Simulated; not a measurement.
# A series in temperature on ZrAs

All results are calculated. Harmonic vibrational free energy, entropy and heat capacity at constant volume, per atom, from the force constants of a q mesh, imaginary modes left out; plane waves with PAW datasets, Gamma-centred k mesh.

Structure of every row (space group P6_3/mmc, No. 194):
```
ZrAs
1.0
      3.8044     0.0000     0.0000
     -1.9022     3.2947     0.0000
      0.0000     0.0000     6.7027
Zr As
2 2
Direct
  0.00000 0.00000 0.00000
  0.00000 0.00000 0.50000
  0.33333 0.66667 0.75000
  0.66667 0.33333 0.25000
```

Settings of every row: functional PBE; dispersion none; spin none; wave cutoff 420 eV; k mesh 12x12x8; occupations fermi dirac; smearing width 0.15 eV; pressure 0 GPa; phonon method linear response; q mesh 2x2x1.

Limits: coarse q mesh; metal sensitive to the k mesh; the cell comes from a prototype or a list of computed structures and needn't be the stable phase.

```csv
row,temperature (K),phonon entropy (kB/atom),phonon heat capacity (kB/atom),phonon free energy (meV/atom)
1,200,2.886,2.666,8.1
2,300,4.007,2.844,-21.9
3,400,4.836,2.911,-60.2
4,500,5.489,2.942,-104.8
5,600,?,?,?
6,700,6.484,2.97,-208.4
7,800,6.881,2.977,-266
8,900,7.232,2.982,-326.9
9,1000,7.547,2.985,-390.6
```

Question: what phonon entropy and phonon heat capacity should row 5 give?

Worked fit of phonon entropy. Entropy rises as the heat capacity times the change of ln T, so take t = ln(T / 300 K). The shown rows have t = -0.4055, 0, 0.2877, 0.5108, 0.8473, 0.9808, 1.0986, 1.204. Least squares give phonon entropy = 4.0158 + 2.83287 × t + 0.08674 × t² kB/atom; a straight line predicts inner rows, each left out in turn, worse (root mean square 0.021 against 0.0066 kB/atom). The rows lie off it by 0.005, -0.009, -0.002, 0.004, 0.006, 0.003, -0.001, -0.005 (root mean square 0.005 kB/atom), a smooth pattern that one more power would take up: the form is only approximate. The slope at t = 0, 2.83 kB/atom, estimates the heat capacity at 300 K. The withheld row has t = 0.6931, so the fit gives 4.0158 + 2.83287 × (0.6931) + 0.08674 × (0.6931)² = 6.021 kB/atom.

The calculation gave 6.027 kB/atom. The fit lies 0.006 kB/atom (0.13 % of the column's range) below it; its largest miss of a shown row is 0.009 kB/atom.

Worked fit of phonon heat capacity. At high temperature a harmonic heat capacity falls short of its limit by a term in 1/T², so take t = (100 K / T)². The shown rows have t = 0.25, 0.11111, 0.0625, 0.04, 0.02041, 0.01562, 0.01235, 0.01. Least squares give phonon heat capacity = 2.9996 − 1.4514 × t + 0.468 × t² kB/atom; a straight line predicts inner rows, each left out in turn, worse (root mean square 0.0028 against 0.0003 kB/atom). All shown rows lie on it to the printed digit. The constant, 2.9996 kB/atom, is to be held against the harmonic limit of 3 k_B an atom. The withheld row has t = 0.02778, so the fit gives 2.9996 − 1.4514 × (0.02778) + 0.468 × (0.02778)² = 2.960 kB/atom.

The calculation gave 2.96 kB/atom. The fit meets it to the printed digit.

The other values of row 5: phonon free energy -154.4 meV/atom.

The PBE phonon run behind this needed 7.6 min of wall time on one thread of Intel Xeon 6975P-C (Granite Rapids), with a peak memory of 2.1 GiB. Launch command: `dft run input.yaml --threads 1 --pin off --max-ram 3072MiB --backend cpu --events-out ev --progress --plain --runs-dir out`. The host was shared, so the time is rough. The program was a development build.
